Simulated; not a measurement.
## Which starts lead to the lowest Hf5Ge3 cell?

Theory: DFT PBE, scalar-relativistic, plane waves, PAW. Each cell gets a short relaxation within its symmetry: 420 eV, a coarse mesh through Γ, smearing of 0.2 eV, at most 16 steps to 0.08 eV/Å and 0.8 GPa. No spin polarisation. Energies are free energies per atom, good to about 0.1 eV/atom between metallic cells, end volumes are rough, and groups of ends are read at 0.1 Å.

The candidates are structure types from databases with the species swapped, cells proposed by chemical analogy and random cells on Wyckoff sites, with guessed sizes.

```tsv
#	made from	sites	V start (Å³/atom)
1	Ti3Al5 cell (P4/mmm)	Hf 4i, 1a; Ge 1b, 1c, 1d	20.4
2	random sites (Pm-3m)	Hf 3c, 1a, 1b; Ge 3d	20.5
3	Yb3Si5 cell (P-62m)	Hf 2d, 3g; Ge 3f	23.3
4	Yb3Ge5 cell (P-62m)	Hf 2c, 3f; Ge 3g	21.0
5	random sites (P6/mmm)	Hf 4h, 1b; Ge 2d, 1a	21.7
6	proposed by analogy (P4/mmm)	Hf 2h, 2h, 1b; Ge 1a, 2g	18.6
7	Li3Mg5 cell (I4/mmm)	Hf 8f, 2a; Ge 4c, 2b	26.0
8	Ti3Al5 cell (Pmmm)	Hf 1c, 1a, 1f, 2s; Ge 2r, 1h	20.4
9	random sites (P6/mmm)	Hf 2e, 3f; Ge 3g	21.2
10	proposed by analogy (I4/mcm)	Hf 16k, 4b; Ge 4a, 8h	18.6
11	random sites (Pm-3m)	Hf 3d, 1b, 1a; Ge 3c	20.7
12	random sites (P6/mmm)	Hf 2e, 3f; Ge 2d, 1b	18.7
13	Fe5Co3 cell (Im-3m)	Hf 2a, 8c; Ge 6b	18.9
14	proposed by analogy (P6_3/mcm)	Hf 6g, 4d; Ge 6g	18.7
15	random sites (P-6m2)	Hf 2h, 3j; Ge 2i, 1b	23.2
16	Ti3Pd5 cell (P4/mmm)	Hf 2g, 1a, 2h; Ge 2h, 1b	20.3
17	random sites (F-43m)	Hf 16e, 4c; Ge 4b, 4a, 4d	21.0
18	Zn5Pd3 cell (P4/mmm)	Hf 2g, 2g, 1c; Ge 2h, 1d	18.6
19	random sites (P-62m)	Hf 3f, 2d; Ge 3f	23.6
20	proposed by analogy (I4/mcm)	Hf 4c, 16l; Ge 8h, 4a	18.6
21	random sites (P4/mmm)	Hf 4i, 1b; Ge 1c, 2g	20.1
```

Q: What does the screen give?

A: The lowest end has space group P6_3/mcm (No. 193) and 19.3 Å³/atom; only candidate 14 reaches it. The lowest start before relaxing, candidate 14, is that one. 2 other ends lie within 0.1 eV/atom of it, so the top isn't resolved yet.

```
 #  E start (eV/atom)  E end (eV/atom)  end group  V end (Å³/atom)       finished  same end as
14               0.02             0.00   P6_3/mcm             19.3            yes            -
20               0.08             0.03     I4/mcm             19.2            yes            -
10               0.05             0.03     I4/mcm             19.2            yes            -
16               0.30             0.25     P4/mmm             19.5            yes            -
 8               0.37             0.27       Pmmm             19.3            yes            -
 6               0.47             0.31     P4/mmm             19.5            yes            -
18               0.46             0.31     P4/mmm             19.5            yes            6
 1               0.37             0.32     P4/mmm             19.3            yes            -
 7               0.84             0.34     I4/mmm             19.1            yes            -
13               0.38             0.38      Im-3m             19.3            yes            -
 3               1.93             0.43      P-62m             19.6            yes            -
 4               1.41             0.43      P-62m             19.6            yes            3
11               0.70             0.69      Pm-3m             21.7            yes            -
 2               0.71             0.69      Pm-3m             21.8            yes           11
 9               3.09             0.77     P6/mmm             20.6  stopped early            -
19               3.45             0.96      P-62m             24.1            yes            -
21               3.32             1.00     P4/mmm             24.0            yes            -
 5               2.82             1.03     P6/mmm             21.5            yes            -
15               2.84             1.26      P-6m2             24.4  stopped early            -
12               3.06             1.53     P6/mmm             27.8            yes            -
17               6.73             3.00      F-43m             41.5            yes            -
```

Energies count from the lowest end; groups are read at 0.1 Å. Cells stopped early, at the step cap or the time limit, are upper bounds. Ends are matched loosely, so a merged end can be a slightly distorted copy, and ends listed apart can be strained forms of one structure.

These runs have no spin–orbit coupling, which can matter for Hf. The runs shown took about 23 CPU minutes on AMD EPYC 9R45 96-Core Processor (Zen 5), a shared host. Some candidate types were left out of the draw beforehand, so a known form may be missing.
